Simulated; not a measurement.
# Pt vacancy in LuSi2Pt2

All numbers are calculated (PBEsol, no spin polarisation, no spin-orbit coupling; PAW set soft_2, 420 eV, k-mesh 3×3×3), not measured.

The relaxed host crystal (no gap at this level of theory):

```
Lu Pt Si
1.0
    -2.05263    2.05263    4.88873
     2.05263   -2.05263    4.88873
     2.05263    2.05263   -4.88873
Lu Pt Si
1 2 2
Direct
  0.00000 0.00000 0.00000
  0.75000 0.25000 0.50000
  0.25000 0.75000 0.50000
  0.38365 0.38365 0.00000
  0.61635 0.61635 0.00000
```

Supercell of 25 atoms, rows of the matrix [[-1,0,-2],[0,-2,-1],[-1,1,1]] times the cell vectors; Pt vacancy at (0.750, 0.250, 0.500) in fractions of the cell above. Atoms are relaxed at the host's cell, from a start shaken by 0.03 Å near the defect.

Distances from the empty Pt site (Å), by shell of the perfect crystal:

```csv
shell,perfect crystal,"relaxed, charge 0"
4 Si,2.43,2.26
4 Pt,2.90,2.90
```

```json
{"charge": "0", "gap of the cell on the mesh (eV)": "0.00"}
```

Formation energy of the neutral defect: 1.45 eV, taking atoms from and to the elements' standard states (no corrections for gases), so it belongs to those chemical potentials alone.

Relaxed cell at charge 0:

```
LuSi2Pt2 V_Pt charge 0
1.0
    -2.0526   -6.1579    4.8887
    -6.1579    2.0526   -4.8887
     6.1579   -2.0526   -4.8887
Lu Pt Si
5 9 10
Direct
  0.4038 0.8005 0.6036
  0.0006 0.0004 0.0005
  0.1973 0.3974 0.8002
  0.8039 0.6036 0.2005
  0.5980 0.2007 0.3973
  0.0956 0.4474 0.1458
  0.3022 0.8550 0.9499
  0.9057 0.0511 0.3523
  0.6995 0.6486 0.5536
  0.6981 0.1508 0.0509
  0.3036 0.3537 0.4536
  0.5007 0.7503 0.2507
  0.1007 0.9502 0.6472
  0.9009 0.5476 0.8501
  0.7754 0.2141 0.8078
  0.3993 0.4139 0.2124
  0.6020 0.8139 0.0155
  0.2260 0.0331 0.4391
  0.0009 0.6177 0.6176
  0.7993 0.9857 0.5870
  0.4070 0.1931 0.9679
  0.5947 0.5620 0.7870
  0.2022 0.7885 0.1870
  0.0009 0.3835 0.3834
```

Caveats: small supercell, so energies and levels can be off by tenths of an eV; one random start near the defect, so other minima are possible.

Wall times, where recorded: PBEsol single point (25 atoms), 8.3 s; PBEsol cell relaxation (2 runs, 5 atoms), 12 to 22 s each; PBEsol relaxation (24 atoms), 3.3 min. They ran on 8 threads of AMD EPYC 7R43 (Zen 3). Launch command: `dft run input.yaml --threads 8 --pin off --max-ram 14336MiB --backend cpu --events-out ev --progress --plain --runs-dir out`. The times give a sense of scale, and aren't a controlled comparison. The machines were shared, and the program was a development build.
